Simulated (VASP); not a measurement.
# SnTe (Fm-3m) in VASP: further runs

SnTe is run at these levels: LDA, PBEsol; tasks: single point, relaxation of cell and atoms.

Program: VASP 6.6.1. These are calculated values, not measurements. Logs are shortened: lines on timing, memory, paths and dates and some standing lists are left out, and cuts for length are marked.

**What was measured.**

From a printed reference work, textbook, for a bulk crystal of SnTe at 300 K: band gap 0.18 eV (direct).

The results are compared with them further down.

## (1) The cell of the first run

The structure is cubic, space group Fm-3m (No. 225). Conventional cell: a = 6.238 Å, b = 6.238 Å, c = 6.238 Å, α = 90.00°, β = 90.00°, γ = 90.00°. Within 4.1 Å of Sn (site symmetry m-3m) lie 6 Te at 3.12 Å. Within 4.1 Å of Te (site symmetry m-3m) lie 6 Sn at 3.12 Å.

## (2) Single point, LDA

INCAR reads:

```
PREC = Accurate ; ENCUT = 500
EDIFF = 1E-6 ; ISMEAR = 0
SIGMA = 0.02 ; LREAL = False
LASPH = True ; NELM = 120
ALGO = Normal ; ISIF = 2
LWAVE = False ; LCHARG = True
LELF = True ; LVHAR = True
NBANDS = 17 ; GGA_COMPAT = False
```

KPOINTS reads:

```
Automatic mesh
0
Gamma
  8 8 8
```

POSCAR reads:

```
SnTe
1.0
    0.0000000000      3.1188323030      3.1188323030
    3.1188323030      0.0000000000      3.1188323030
    3.1188323030      3.1188323030      0.0000000000
Sn Te
1 1
Direct
    0.0000000000      1.0000000000      1.0000000000
    0.5000000000      0.5000000000      0.5000000000
```

Potentials or basis: VASP PAW LDA potentials, release 64 (Sn_d, Te).

On the command line:

```
$ cat potpaw_LDA.64/Sn_d/POTCAR potpaw_LDA.64/Te/POTCAR > POTCAR
$ mpirun -np 1 vasp_std > vasp.out
```

OUTCAR:

```text
PREC = Accurate
   ENCUT = 500
   EDIFF = 1E-6
   ISMEAR = 0
   LREAL = False
   LASPH = True
   NELM = 120
   ISIF = 2

 ion  position               nearest neighbor table
   1  0.000  0.000  0.000-   2 3.12   2 3.12   2 3.12   2 3.12   2 3.12   2 3.12
   2  0.500  0.500  0.500-   1 3.12   1 3.12   1 3.12   1 3.12   1 3.12   1 3.12

  LATTYP: Found a face centered cubic cell.
 ALAT       =     6.2376646060

  Lattice vectors:

 A1 = (   0.0000000000,   3.1188323030,   3.1188323030)
 A2 = (   3.1188323030,   0.0000000000,   3.1188323030)
 A3 = (   3.1188323030,   3.1188323030,   0.0000000000)

Analysis of symmetry for initial positions (statically):
=====================================================================
 Subroutine PRICEL returns:
 Original cell was already a primitive cell.

 Routine SETGRP: Setting up the symmetry group for a
 face centered cubic supercell.

 Subroutine GETGRP returns: Found 48 space group operations
 (whereof 48 operations were pure point group operations)
 out of a pool of 48 trial point group operations.

The static configuration has the point symmetry O_h .

Analysis of symmetry for dynamics (positions and initial velocities):
=====================================================================
 Subroutine PRICEL returns:
 Original cell was already a primitive cell.

 Routine SETGRP: Setting up the symmetry group for a
 face centered cubic supercell.

 Subroutine GETGRP returns: Found 48 space group operations
 (whereof 48 operations were pure point group operations)
 out of a pool of 48 trial point group operations.

The dynamic configuration has the point symmetry O_h .

 Subroutine INISYM returns: Found 48 space group operations
 (whereof 48 operations are pure point group operations),
 and found     1 'primitive' translations

----------------------------------------------------------------------------------------

                                     Primitive cell

  volume of cell :      60.6745

  direct lattice vectors                    reciprocal lattice vectors
     0.000000000  3.118832303  3.118832303    -0.160316411  0.160316411  0.160316411
     3.118832303  0.000000000  3.118832303     0.160316411 -0.160316411  0.160316411
     3.118832303  3.118832303  0.000000000     0.160316411  0.160316411 -0.160316411

  length of vectors
     4.410694942  4.410694942  4.410694942     0.277676168  0.277676168  0.277676168

  position of ions in fractional coordinates (direct lattice)
     0.000000000  0.000000000  0.000000000
     0.500000000  0.500000000  0.500000000

  ion indices of the primitive-cell ions
   primitive index   ion index
                 1           1
                 2           2

----------------------------------------------------------------------------------------

 KPOINTS: Automatic mesh

Automatic generation of k-mesh.
 Grid dimensions read from file:
 generate k-points for:    8    8    8

 Generating k-lattice:

  Cartesian coordinates                     Fractional coordinates (reciprocal lattice)
    -0.020039551  0.020039551  0.020039551     0.125000000  0.000000000  0.000000000
     0.020039551 -0.020039551  0.020039551     0.000000000  0.125000000  0.000000000
     0.020039551  0.020039551 -0.020039551     0.000000000  0.000000000  0.125000000

  Length of vectors
     0.034709521  0.034709521  0.034709521

  Shift w.r.t. Gamma in fractional coordinates (k-lattice)
     0.000000000  0.000000000  0.000000000

 Subroutine IBZKPT returns following result:
 ===========================================

 Found     29 irreducible k-points:

 Following reciprocal coordinates:
            Coordinates               Weight
  0.000000  0.000000  0.000000      1.000000
  0.125000  0.000000  0.000000      8.000000
  0.250000  0.000000  0.000000      8.000000
  0.375000  0.000000  0.000000      8.000000
  0.500000  0.000000  0.000000      4.000000
  0.125000  0.125000  0.000000      6.000000
[... 16 lines left out ...]
  0.500000  0.250000  0.125000     48.000000
 -0.375000  0.250000  0.125000     24.000000
 [... further k-points ...]
   k-points           NKPTS =     29   k-points in BZ     NKDIM =     29   number of bands    NBANDS=     17
   number of dos      NEDOS =    301   number of ions     NIONS =      2
   total plane-waves  NPLWV =  32768
   dimension x,y,z NGX =    32 NGY =   32 NGZ =   32
   dimension x,y,z NGXF=    64 NGYF=   64 NGZF=   64
   ions per type =               1   1
   NGX,Y,Z   is equivalent  to a cutoff of  12.06, 12.06, 12.06 a.u.
   NGXF,Y,Z  is equivalent  to a cutoff of  24.12, 24.12, 24.12 a.u.
 SYSTEM =  unknown system
   PREC   = accura    normal or accurate (medium, high low for compatibility)
   ISTART =      0    job   : 0-new  1-cont  2-samecut
   ICHARG =      2    charge: 1-file 2-atom 10-const
   ISPIN  =      1    spin polarized calculation?
   LNONCOLLINEAR =      F non collinear calculations
   LSORBIT =      F    spin-orbit coupling
   LASPH  =      T    aspherical Exc in radial PAW
   ENCUT  =  500.0 eV  36.75 Ry    6.06 a.u.   8.04  8.04  8.04*2*pi/ulx,y,z
   NELM   =    120;   NELMIN=  2; NELMDL= -5     # of ELM steps
   EDIFF  = 0.1E-05   stopping-criterion for ELM
   LREAL  =      F    real-space projection
   EDIFFG = 0.1E-04   stopping-criterion for IOM
   NSW    =      0    number of steps for IOM
   IBRION =     -1    ionic relax: 0-MD 1-quasi-New 2-CG
   NFREE  =      0    steps in history (QN), initial steepest desc. (CG)
   ISIF   =      2    stress and relaxation
   ISYM   =      2    0-nonsym 1-usesym 2-fastsym
   POTIM  = 0.5000    time-step for ionic-motion
   TEBEG  =    0.0;   TEEND  =   0.0 temperature during run
   PSTRESS=    0.0 pullay stress
   NELECT =      20.0000    total number of electrons
   NUPDOWN=      -1.0000    fix difference up-down
   EMIN   =  10.00;   EMAX   =-10.00  energy-range for DOS
   EFERMI =   0.00;   METHOD = LEGACY
   ISMEAR =     0;   SIGMA  =   0.02  broadening in eV -4-tet -1-fermi 0-gaus
   EFERMI_NEDOS =   21; number of points for ismear=-14 and -15
   IALGO  =     38    algorithm
   IMIX   =      4    mixing-type and parameters
     AMIX     =   0.40;   BMIX     =  1.00
     AMIX_MAG =   1.60;   BMIX_MAG =  1.00
  volume/ion in A,a.u.               =      30.34       204.73
  Fermi-wavevector in a.u.,A,eV,Ry     =   1.130879  2.137051 17.400318  1.278887
  Thomas-Fermi vector in A             =   2.267577
   LORBIT       =      0    0 simple, 1 ext, 2 COOP (PROOUT), +10 PAW based schemes
   GGA     = CA    functional components
   LHFCALC =     F    Hartree Fock is set to
   AEXX    =    0.0000 exact exchange contribution
   IVDW    =     0    specifies the selected vdW correction
   LEPSILON=     F    determine dielectric tensor
   LRPA    =     F    only Hartree local field effects (RPA)
 non-spin polarized calculation
 Gauss-broadening in eV      SIGMA  =   0.02
  energy-cutoff  :      500.00
  volume of cell :       60.67
 maximum number of plane-waves:      1572
   NGX = 17   NGY = 17   NGZ = 17

 number of electron      20.0000007 magnetization

 Free energy of the ion-electron system (eV)
  ---------------------------------------------------
  ext. energy  EPLUGINS =         0.00000000
  ---------------------------------------------------
  free energy    TOTEN  =        -8.83107186 eV

  energy without entropy =       -8.83107186  energy(sigma->0) =       -8.83107186

 E-fermi :   7.1404     XC(G=0):  -9.8744

 val. band max:        7.0586597834   @ k =   0.5000   0.0000   0.0000
 cond. band min:       7.2667245309   @ k =   0.5000   0.0000   0.0000
 fundamental gap:      0.2080647475
 Fermi energy:         7.1404082703

 k-point     1 :       0.0000    0.0000    0.0000
  band No.  band energies     occupation
      1     -14.6844      2.00000
      2     -14.6844      2.00000
      3     -14.6733      2.00000
      4     -14.6733      2.00000
      5     -14.6733      2.00000
      6      -5.9200      2.00000
[... 9 lines left out ...]
     16      11.8517      0.00000
     17      13.8107      0.00000

 k-point     2 :       0.1250    0.0000    0.0000
  band No.  band energies     occupation
      1     -14.6852      2.00000
      2     -14.6852      2.00000
      3     -14.6731      2.00000
      4     -14.6724      2.00000
      5     -14.6724      2.00000
      6      -5.7823      2.00000
[... 9 lines left out ...]
     16      12.1799      0.00000
     17      14.9433      0.00000

 k-point     3 :       0.2500    0.0000    0.0000
  band No.  band energies     occupation
      1     -14.6873      2.00000
      2     -14.6873      2.00000
      3     -14.6725      2.00000
      4     -14.6697      2.00000
      5     -14.6697      2.00000
      6      -5.3928      2.00000
[... 9 lines left out ...]
     16      13.0839      0.00000
     17      17.0357      0.00000

 k-point     4 :       0.3750    0.0000    0.0000
  band No.  band energies     occupation
      1     -14.6896      2.00000
      2     -14.6896      2.00000
      3     -14.6719      2.00000
      4     -14.6667      2.00000
      5     -14.6667      2.00000
      6      -4.8635      2.00000
[... 9 lines left out ...]
     16      14.4833      0.00000
     17      17.5259      0.00000
[... 343 lines left out ...]
      1     -14.6929      2.00000
      2     -14.6845      2.00000
      3     -14.6738      2.00000
      4     -14.6674      2.00000
      5     -14.6670      2.00000
      6      -5.0747      2.00000
[... 9 lines left out ...]
     16      15.2913      0.00000
     17      15.4605      0.00000

 k-point    23 :       0.5000    0.2500    0.1250
  band No.  band energies     occupation
      1     -14.6944      2.00000
      2     -14.6864      2.00000
      3     -14.6719      2.00000
      4     -14.6667      2.00000
      5     -14.6648      2.00000
      6      -4.6104      2.00000
[... 9 lines left out ...]
     16      15.4258      0.00000
     17      16.8080      0.00000

 k-point    24 :      -0.3750    0.2500    0.1250
  band No.  band energies     occupation
      1     -14.6948      2.00000
      2     -14.6875      2.00000
      3     -14.6701      2.00000
      4     -14.6676      2.00000
      5     -14.6638      2.00000
      6      -4.3593      2.00000
[... 9 lines left out ...]
     16      16.5544      0.00000
     17      16.6663      0.00000

 [... further k-points ...]

------------------------ aborting loop because EDIFF is reached ----------------------------------------

  FORCE on cell =-STRESS in cart. coord.  units (eV):
  Direction    XX          YY          ZZ          XY          YZ          ZX
  --------------------------------------------------------------------------------------
  -------------------------------------------------------------------------------------
  Total        0.0031278      0.0031278      0.0031278      0.0000000      0.0000000      0.0000000
  in kB        0.0825937      0.0825937      0.0825937      0.0000000      0.0000000      0.0000000
  external PRESSURE =       0.0825937 kB  Pullay stress =       0.0000000 kB

 VOLUME and BASIS-vectors are now :
 -----------------------------------------------------------------------------
  energy-cutoff  :      500.00
  volume of cell :       60.67
      direct lattice vectors                 reciprocal lattice vectors
     0.000000000  3.118832303  3.118832303    -0.160316411  0.160316411  0.160316411
     3.118832303  0.000000000  3.118832303     0.160316411 -0.160316411  0.160316411
     3.118832303  3.118832303  0.000000000     0.160316411  0.160316411 -0.160316411

 POSITION                                       TOTAL-FORCE (eV/Angst)
 -----------------------------------------------------------------------------------
      0.00000      0.00000      0.00000        -0.000000     -0.000000     -0.000000
      3.11883      3.11883      3.11883         0.000000      0.000000      0.000000
 -----------------------------------------------------------------------------------
    total drift:                                0.000000     -0.000000     -0.000000

  FREE ENERGIE OF THE ION-ELECTRON SYSTEM (eV)
  ---------------------------------------------------
  free  energy   TOTEN  =        -8.8310718631 eV

  energy  without entropy=       -8.8310718631  energy(sigma->0) =       -8.83107186
```

Run time: 25 s. Hardware: 1 thread of Intel Xeon 8481C, shared host; peak memory 0.17 GiB.

Results:

```
Free energy            : -8.8311 eV
Pressure               : 0.0 GPa
Band gap on the k mesh : 0.21 eV
```

Levels at points of the mesh, in eV from the valence-band top:
```csv
k point,band 6,band 7,band 8,band 9,band 10,band 11,band 12,band 13,band 14,band 15
"(0.00, 0.00, 0.00)",-12.98,-4.60,-2.14,-2.14,-2.14,3.42,3.42,3.42,4.79,4.79
"(0.50, 0.00, 0.00)",-11.62,-8.48,-1.77,-1.77,0.00,0.21,0.36,0.36,7.87,8.88
"(0.50, 0.50, 0.00)",-11.29,-6.51,-5.72,-3.81,-3.81,2.12,5.07,5.07,6.60,9.19
```

Caveat: semilocal functionals underestimate gaps, and a narrow one can read as zero; spin-orbit coupling is left out, which moves the levels of the heavy elements.

(Part 1 of 2 ends here.)
